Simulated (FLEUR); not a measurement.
# 1 ML V on Ta(001), 2 substrate layers: from one collinear state to anisotropy, exchange couplings, spiral energies and Dzyaloshinskii–Moriya interaction

Aim: the anisotropy, exchange couplings, spiral energies and Dzyaloshinskii–Moriya interaction of 1 ML V on Ta(001), 2 substrate layers from single passes in the potential of one collinear state.

Calculated with FLEUR MaX-R8.1; LDA (VWN); all-electron FLAPW film, Dirac cores, scalar-relativistic bands.

### Step 1. The starting structure

The cell holds 3 atoms: 2 Ta and 1 V. Cell: a = 3.303 Å, b = 3.303 Å, c = 17.141 Å, α = 90.0°, β = 90.0°, γ = 90.0°. Pseudomorphic film on a typed substrate lattice, hard-sphere layer spacings, unrelaxed. Vacuum lies along c.

As a file:

```xyz
3
Lattice="3.3026 0.0000 0.0000 0.0000 3.3026 0.0000 0.0000 0.0000 17.1412" Properties=species:S:1:pos:R:3
Ta    0.0000    0.0000    7.0000
Ta    1.6513    1.6513    8.6513
V     0.0000    0.0000   10.1412
```

### Step 2. The magnetic state

The force theorems are single passes in this state's potential, so it has to be converged first.

No symmetry is used, so that later steps may turn the spins freely; k and −k are joined. FLEUR takes the sheet as a true film: the images along c are dropped, heights are typed in bohr, and the vacuum on both sides is semi-infinite. inpgen writes inp.xml from crystal.txt; cutoffs, mixing, functional, smearing and local orbitals are then set in the file. The k list scf (kpts.xml, not shown) is a Γ-centred 10×10×1 mesh; where the ranks do not divide the number of points, some are split in two of half the weight.

inp.xml reads:

```
<?xml version="1.0" encoding="UTF-8" standalone="no"?>
<fleurInput fleurInputVersion="0.39">
   <comment>
      Ta2V
   </comment>
   <calculationSetup>
      <cutoffs Kmax="3.6" Gmax="10.8" GmaxXC="10.8" numbands="0"/>
      <scfLoop itmax="120" minDistance="0.00002" maxIterBroyd="15" imix="Anderson" alpha="0.03" precondParam="0.0" spinf="2.0" sdNocoIR="T"/>
      <coreElectrons ctail="F" frcor="F" kcrel="0" coretail_lmax="0"/>
      <xcFunctional name="vwn" relativisticCorrections="F"/>
      <magnetism jspins="2" l_noco="F" l_ss="F">
         <qss>0.0 0.0 0.0</qss>
         <mtNocoParams l_mperp="F" l_mtNocoPot="F" l_relaxSQA="F" mag_mixing_scheme="0" mix_RelaxWeightOffD="1.0" l_constrained="F" mix_constr="1.0"/>
         <sourceFreeMag l_sourceFree="F" l_scaleMag="F" mag_scale="1.0"/>
      </magnetism>
      <soc l_soc="F" theta="0.0" phi="0.0" spav="F"/>
      <expertModes spex="0" secvar="F"/>
      <geometryOptimization l_f="F" forcealpha="1.0" forcemix="BFGS" epsdisp="0.00001" epsforce="0.00001"/>
      <ldaU l_linMix="F" mixParam="0.05" spinf="1.0"/>
   </calculationSetup>
   <cell>
      <bzIntegration valenceElectrons="67.0" mode="hist" fermiSmearingEnergy="0.00183747">
         <kPointListSelection listName="scf"/>
         <xi:include xmlns:xi="http://www.w3.org/2001/XInclude" href="kpts.xml"> </xi:include>
      </bzIntegration>
      <xi:include xmlns:xi="http://www.w3.org/2001/XInclude" href="sym.xml"> </xi:include>
      <filmLattice scale="1.0" dVac="11.72" dTilda="14.22">
         <bravaisMatrixFilm>
            <row-1>    6.2409339100589758     0.0000000000000000</row-1>
            <row-2>    0.0000000000000000     6.2409339100589758</row-2>
         </bravaisMatrixFilm>
         <vacuumEnergyParameters vacuum="1" spinUp="-.25" spinDown="-.25"/>
         <vacuumEnergyParameters vacuum="2" spinUp="-.25" spinDown="-.25"/>
      </filmLattice>
   </cell>
   <atomSpecies>
      <species name="Tantalum (Ta)" element="Ta" atomicNumber="73">
         <mtSphere radius="2.49" gridPoints="823" logIncrement="0.016"/>
         <atomicCutoffs lmax="10" lnonsphr="8"/>
         <electronConfig flipSpins="F">
            <coreConfig>(1s1/2) (2s1/2) (2p1/2) (2p3/2) (3s1/2) (3p1/2) (3p3/2) (4s1/2) (3d3/2) (3d5/2) (4p1/2) (4p3/2) (4d3/2) (4d5/2)</coreConfig>
            <valenceConfig>(5s1/2) (5p1/2) (5p3/2) (6s1/2) (4f5/2) (4f7/2) (5d3/2) (5d5/2)</valenceConfig>
            <stateOccupation state="(5d3/2)" spinUp="0.600000" spinDown="0.600000"/>
            <stateOccupation state="(5d5/2)" spinUp="0.900000" spinDown="0.900000"/>
         </electronConfig>
         <energyParameters s="6" p="6" d="5" f="5"/>
         <lo type="SCLO" l="0" n="5" eDeriv="0"/>
         <lo type="SCLO" l="1" n="5" eDeriv="0"/>
         <lo type="SCLO" l="3" n="4" eDeriv="0"/>
      </species>
      <species name="Vanadium (1.501" element="V" atomicNumber="23">
         <mtSphere radius="2.49" gridPoints="823" logIncrement="0.015"/>
         <atomicCutoffs lmax="10" lnonsphr="8"/>
         <electronConfig flipSpins="F">
            <coreConfig>(1s1/2) (2s1/2) (2p1/2) (2p3/2)</coreConfig>
            <valenceConfig>(3s1/2) (3p1/2) (3p3/2) (4s1/2) (3d3/2) (3d5/2)</valenceConfig>
            <stateOccupation state="(3d3/2)" spinUp="0.6" spinDown="0.6"/>
            <stateOccupation state="(3d5/2)" spinUp="1.6505" spinDown="0.1495"/>
         </electronConfig>
         <energyParameters s="4" p="4" d="3" f="4"/>
         <lo type="SCLO" l="0" n="3" eDeriv="0"/>
         <lo type="SCLO" l="1" n="3" eDeriv="0"/>
      </species>
   </atomSpecies>
   <atomGroups>
      <atomGroup species="Tantalum (Ta)">
         <filmPos label="                   1">.0000000000 .0000000000 -2.9679574926</filmPos>
         <force calculate="T" relaxXYZ="TTT"/>
         <nocoParams  alpha="0.0" beta="0.0"/>
      </atomGroup>
      <atomGroup species="Tantalum (Ta)">
         <filmPos label="                   2">1.000/2.000 1.000/2.000 .1525019522</filmPos>
         <force calculate="T" relaxXYZ="TTT"/>
         <nocoParams  alpha="0.0" beta="0.0"/>
      </atomGroup>
      <atomGroup species="Vanadium (1.501">
         <filmPos label="                   3">.0000000000 .0000000000 2.9679574926</filmPos>
         <force calculate="T" relaxXYZ="TTT"/>
         <nocoParams  alpha="0.0" beta="0.0"/>
      </atomGroup>
   </atomGroups>
   <output dos="F" band="F" slice="F">
      <bandDOS minEnergy="-.5*Htr" maxEnergy="0.5*Htr" sigma="0.015" storeEVData="T"/>
      <plotting iplot="0" polar="F">
         <plot TwoD="T" vec1="  1.0  0.0  0.0" vec2="  0.0  1.0  0.0" vec3="  0.0  0.0  1.0" zero="  0.0  0.0 -0.5" file="plot"/>
      </plotting>
      <moessbauerParams electricFieldGradient="F" isomerShift="F" coreHyperfine="F" valenceHyperfine="F"/>
   </output>
</fleurInput>
```

crystal.txt reads:

```
Ta2V
&input film=T cartesian=F /
3.30256000000  0.00000000000  0.00000000000
0.00000000000  3.30256000000  0.00000000000
0.00000000000  0.00000000000  1.00000000000
1.8897261246
1.0 1.0 1.0

3
73 0.00000000000  0.00000000000  -2.96795749263
73 0.50000000000  0.50000000000  0.15250195223
23 0.00000000000  0.00000000000  2.96795749263 : 1.501

&kpt div1=10 div2=10 div3=1 gamma=T /
```

On the command line:

```console
> OMP_NUM_THREADS=1 inpgen -f crystal.txt -nosym -noco > inpgen.log  # inp.xml is then edited as shown
> OMP_NUM_THREADS=1 mpirun -n 4 fleur_MPI > fleur.log
```

Log:

```text
Welcome to FLEUR        (www.flapw.de)
      MaX-Release 8.1          (www.max-centre.eu)

 ========== k-point set info ==========
 Selected k-point list: scf
 k-point list type: mesh
 0 x 0 x 0
 Number of k points: 52

 ------------Calculation Setup---------------------------
 Number of MPI-tasks      :            4
 Number of PE/node        :            4
 Number of OMP-threads    :            1
 k-points in parallel     :            4
 pe's per k-point         :            1
 No of k-point loops      :           13
 Eigenvalue solver        :       lapack
 Number of basis functions:          510
 Approximate size of matrices (H+S) per k-point:         0.008 GB
 --------------------------------------------------------
 Iteration:     1   Distance:      15.20591601 me/bohr^3
 Iteration:     2   Distance:      12.54043896 me/bohr^3
 Iteration:     3   Distance:       8.98531521 me/bohr^3
 Iteration:     4   Distance:      10.27400687 me/bohr^3
 Iteration:     5   Distance:       7.62036837 me/bohr^3
 Iteration:     6   Distance:       5.66400087 me/bohr^3
 Iteration:     7   Distance:       5.12984357 me/bohr^3
 Iteration:     8   Distance:       3.67835128 me/bohr^3
 Iteration:     9   Distance:       3.11508043 me/bohr^3
 Iteration:    10   Distance:       1.88481733 me/bohr^3
[... 60 iterations left out ...]
 Iteration:    71   Distance:       0.00005302 me/bohr^3
 Iteration:    72   Distance:       0.00006061 me/bohr^3
 Iteration:    73   Distance:       0.00006347 me/bohr^3
 Iteration:    74   Distance:       0.00006689 me/bohr^3
 Iteration:    75   Distance:       0.00004803 me/bohr^3
 Iteration:    76   Distance:       0.00003525 me/bohr^3
 Iteration:    77   Distance:       0.00002884 me/bohr^3
 Iteration:    78   Distance:       0.00002956 me/bohr^3
 Iteration:    79   Distance:       0.00002049 me/bohr^3
 Iteration:    80   Distance:       0.00001239 me/bohr^3

 ********************************************************************
 Run finished successfully
 Stop message:
   all done
 ********************************************************************

--- out.xml (last complete iteration) ---
<iteration numberForCurrentRun="   80" overallNumber="   80">
         [... left out ...]
         <bandgap value="0.0000000000" units="eV"/>
         <sumValenceSingleParticleEnergies value="-68.5241977803" units="Htr"/>
         <FermiEnergy value="-0.1367983877" units="Htr"/>
         <valenceDensity>
            <mtCharges spin="1">
               <mtCharge atomType="1" total="12.2523238" s="1.1747386" p="3.0247942" d="1.0523638" f="6.9988598"/>
               <mtCharge atomType="2" total="12.3645789" s="1.1787366" p="3.0609797" d="1.1175039" f="7.0047233"/>
               <mtCharge atomType="3" total="6.1928724" s="1.1701286" p="3.0889875" d="1.9249333" f="0.0069969"/>
            </mtCharges>
            <mtCharges spin="2">
               <mtCharge atomType="1" total="12.3668018" s="1.1777517" p="3.0271636" d="1.1609636" f="6.9992314"/>
               <mtCharge atomType="2" total="12.4376048" s="1.1816402" p="3.0643016" d="1.1857758" f="7.0035937"/>
               <mtCharge atomType="3" total="5.4467857" s="1.1649613" p="3.0914487" d="1.1813902" f="0.0071713"/>
            </mtCharges>
            <spinDependentCharge spin="1" total="33.7773332" interstitial="2.8100235" mtSpheres="30.8097752" vacuum1="0.0660090" vacuum2="0.0915255"/>
            <spinDependentCharge spin="2" total="33.2226670" interstitial="2.8164389" mtSpheres="30.2511923" vacuum1="0.0516856" vacuum2="0.1033503"/>
            <totalCharge value="67.0000001623"/>
         </valenceDensity>
         [... left out ...]
         <allElectronCharges>
            <spinDependentCharge spin="1" total="84.7773332" interstitial="2.8100255" mtSpheres="81.8097731" vacuum1="0.0660090" vacuum2="0.0915255"/>
            <spinDependentCharge spin="2" total="84.2226670" interstitial="2.8164409" mtSpheres="81.2511903" vacuum1="0.0516856" vacuum2="0.1033503"/>
            <totalCharge value="169.0000001657"/>
         </allElectronCharges>
         <magneticMomentsInMTSpheres units="muBohr">
            <globalMagMoment atomType="1" vec="0.00000   0.00000  -0.11448"/>
            <localMagMoment atomType="1" vec="0.00000   0.00000  -0.11448"/>
            <globalMagMoment atomType="2" vec="0.00000   0.00000  -0.07303"/>
            <localMagMoment atomType="2" vec="0.00000   0.00000  -0.07303"/>
            <globalMagMoment atomType="3" vec="0.00000   0.00000   0.74609"/>
            <localMagMoment atomType="3" vec="0.00000   0.00000   0.74609"/>
         </magneticMomentsInMTSpheres>
         <moessbauerParams unitsHFF="kG" unitsIS="e/bohr^3" unitsEFG="Htr/bohr^2">
         </moessbauerParams>
         <totalEnergy value="   -32181.1252312754" units="Htr">
            <sumOfEigenvalues value="   -19744.6331398262">
               <coreElectrons value="-19676.1089420459"/>
               <valenceElectrons value="-68.5241977803"/>
            </sumOfEigenvalues>
            <densityCoulombPotentialIntegral value="-54882.2734509108"/>
            <densityEffectivePotentialIntegral value="-55758.0827850864"/>
            <chargeDenXCDenIntegral value="-659.9724951640"/>
            <FockExchangeEnergyValence value="0.0000000000"/>
            <FockExchangeEnergyCore value="0.0000000000"/>
            <atomTypeDependentContributions atomType="1">
               <electronNucleiInteractionDifferentMTs value="19455.0805000831"/>
               <MadelungTerm value="-26.1631090382"/>
            </atomTypeDependentContributions>
            <atomTypeDependentContributions atomType="2">
               <electronNucleiInteractionDifferentMTs value="19458.3329930702"/>
               <MadelungTerm value="-24.1771184935"/>
            </atomTypeDependentContributions>
            <atomTypeDependentContributions atomType="3">
               <electronNucleiInteractionDifferentMTs value="1125.2239378931"/>
               <MadelungTerm value="-4.4879973380"/>
            </atomTypeDependentContributions>
            <tkbTimesEntropy value="0.0014877335"/>
            <freeEnergy value="-32181.1267190089"/>
            <extrapolationTo0K value="-32181.1259751422"/>
         </totalEnergy>
         <densityConvergence units="me/bohr^3">
            <chargeDensity spin="1" distance="0.0000088141"/>
            <chargeDensity spin="2" distance="0.0000060262"/>
            <overallChargeDensity distance="0.0000086371"/>
            <spinDensity distance="0.0000123857"/>
         </densityConvergence>
      </iteration>
```

The job ended after 10 min (4 MPI ranks of Arm Neoverse V1, shared host; peak memory 1.1 GiB; 42 min of CPU time).

Spin moment in the muffin-tin sphere by atom:

```csv
atom,spin moment in the muffin-tin sphere (μB)
Ta1,-0.115
Ta2,-0.073
V3,0.746
```

Numbers from this step:

```
free energy                                                       : -875693.0690 eV
program's band gap on this mesh (in a metal only a level spacing) : 0 eV
magnetization                                                     : 0.5547 μB
final state                                                       : ferromagnetic, with opposed induced moments
```

After 80 cycles the largest moment stands at 0.746 μB.

### Step 3. Energy against the direction of the moments, rung 1

Anisotropy is a small difference, so it is taken from sums over occupied states at a frozen potential, where most errors cancel.

One pass with spin–orbit coupling for each direction, from the saved density. The k list mae (kpts.xml, not shown) is a Γ-centred 12×12×1 mesh.

Changes to inp.xml since step 2:

```diff
@@ -6,4 +6,4 @@
    <calculationSetup>
-      <cutoffs Kmax="3.6" Gmax="10.8" GmaxXC="10.8" numbands="0"/>
-      <scfLoop itmax="120" minDistance="0.00002" maxIterBroyd="15" imix="Anderson" alpha="0.03" precondParam="0.0" spinf="2.0" sdNocoIR="T"/>
+      <cutoffs Kmax="3.6" Gmax="10.8" GmaxXC="10.8" numbands="91"/>
+      <scfLoop itmax="1" minDistance="0.00002" maxIterBroyd="15" imix="Anderson" alpha="0.03" precondParam="0.0" spinf="2.0" sdNocoIR="T"/>
       <coreElectrons ctail="F" frcor="F" kcrel="0" coretail_lmax="0"/>
@@ -15,3 +15,3 @@
       </magnetism>
-      <soc l_soc="F" theta="0.0" phi="0.0" spav="F"/>
+      <soc l_soc="T" theta="0.0" phi="0.0" spav="F"/>
       <expertModes spex="0" secvar="F"/>
@@ -22,3 +22,3 @@
       <bzIntegration valenceElectrons="67.0" mode="hist" fermiSmearingEnergy="0.00183747">
-         <kPointListSelection listName="scf"/>
+         <kPointListSelection listName="mae"/>
          <xi:include xmlns:xi="http://www.w3.org/2001/XInclude" href="kpts.xml"> </xi:include>
@@ -88,2 +88,5 @@
    </output>
+   <forceTheorem>
+      <MAE theta="0.0 1.5707963 1.5707963 0.5235988 1.0471976" phi="0.0 0.0 1.5707963 0.0 0.0"/>
+   </forceTheorem>
 </fleurInput>
```

On the command line:

```console
> OMP_NUM_THREADS=1 mpirun -n 4 fleur_MPI -warn_only > fleur.log
```

Log:

```text
[banner, memory and clock lines left out]
Welcome to FLEUR        (www.flapw.de)
      MaX-Release 8.1          (www.max-centre.eu)
 numbands is too small. Setting parameter to default value.
 changed numbands (input%neig) to          102
 numbands is too small. Setting parameter to default value.
 changed numbands (input%neig) to          102
 numbands is too small. Setting parameter to default value.
 changed numbands (input%neig) to          102
 numbands is too small. Setting parameter to default value.
 changed numbands (input%neig) to          102

 ========== k-point set info ==========
 Selected k-point list: mae
 k-point list type: mesh
 0 x 0 x 0
 Number of k points: 144

 [... set-up left out ...]
 ********************************************************************
 Run finished successfully
 Stop message:
   Forcetheorem MAE
 ********************************************************************

--- out.xml (force theorem) ---
<Forcetheorem_MAE Angles="5" units="Htr">
            <Angle theta="0.0000000" phi="0.0000000" ev-sum="-68.568872260"/>
            <Angle theta="1.5707963" phi="0.0000000" ev-sum="-68.568873995"/>
            <Angle theta="1.5707963" phi="1.5707963" ev-sum="-68.568873996"/>
            <Angle theta="0.5235988" phi="0.0000000" ev-sum="-68.568872572"/>
            <Angle theta="1.0471976" phi="0.0000000" ev-sum="-68.568873540"/>
         </Forcetheorem_MAE>
```

Elapsed: 1.7 min, on 4 MPI ranks; peak memory 0.97 GiB; 6.8 min of CPU time.

Anisotropy energies, by row:

```csv
axis,x,y,z,band energy less the first axis' (meV a cell)
z,0,0,1,0
x,1,0,0,-0.04721
y,0,1,0,-0.04724
30 degrees from z toward x,0.5,0,0.866,-0.00849
60 degrees from z toward x,0.866,0,0.5,-0.03483
```

Shape anisotropy is not in these numbers.

### Step 4. Energy against the direction of the moments, rung 2

A second rung shows how far the first can be trusted.

The k list mae (kpts.xml, not shown) is a Γ-centred 20×20×1 mesh.

Changes to inp.xml since step 3:

```diff
@@ -6,3 +6,3 @@
    <calculationSetup>
-      <cutoffs Kmax="3.6" Gmax="10.8" GmaxXC="10.8" numbands="91"/>
+      <cutoffs Kmax="3.6" Gmax="10.8" GmaxXC="10.8" numbands="151"/>
       <scfLoop itmax="1" minDistance="0.00002" maxIterBroyd="15" imix="Anderson" alpha="0.03" precondParam="0.0" spinf="2.0" sdNocoIR="T"/>
```

Log:

```text
[banner, memory and clock lines left out]
Welcome to FLEUR        (www.flapw.de)
      MaX-Release 8.1          (www.max-centre.eu)

 ========== k-point set info ==========
 Selected k-point list: mae
 k-point list type: mesh
 0 x 0 x 0
 Number of k points: 400

 [... set-up left out ...]
 ********************************************************************
 Run finished successfully
 Stop message:
   Forcetheorem MAE
 ********************************************************************

--- out.xml (force theorem) ---
<Forcetheorem_MAE Angles="5" units="Htr">
            <Angle theta="0.0000000" phi="0.0000000" ev-sum="-68.580027977"/>
            <Angle theta="1.5707963" phi="0.0000000" ev-sum="-68.580027357"/>
            <Angle theta="1.5707963" phi="1.5707963" ev-sum="-68.580027357"/>
            <Angle theta="0.5235988" phi="0.0000000" ev-sum="-68.580027816"/>
            <Angle theta="1.0471976" phi="0.0000000" ev-sum="-68.580027354"/>
         </Forcetheorem_MAE>
```

It took 6.8 min on 4 MPI ranks; peak memory 2.4 GiB.

Anisotropy energies, by row:

```csv
axis,x,y,z,band energy less the first axis' (meV a cell)
z,0,0,1,0
x,1,0,0,0.01687
y,0,1,0,0.01687
30 degrees from z toward x,0.5,0,0.866,0.004381
60 degrees from z toward x,0.866,0,0.5,0.01695
```

(Continued in part 2 of 2.)

[Logs and program files are shortened in this print: banners, set-up blocks, solver, clock and traceback lines can be left out without a mark of their own.]

[Logs are printed without paths, hosts, clocks, repeated set-up lines and the standing remarks that a program may print on its own settings, such as how far it seeks lower states.]

[Hosts, paths, dates, database ids (printed as entryN), source tags and the programs' standing remarks are cut or masked in the printed files.]

[Where a cell is said to come from a database of computed structures, the database is the Materials Project.]
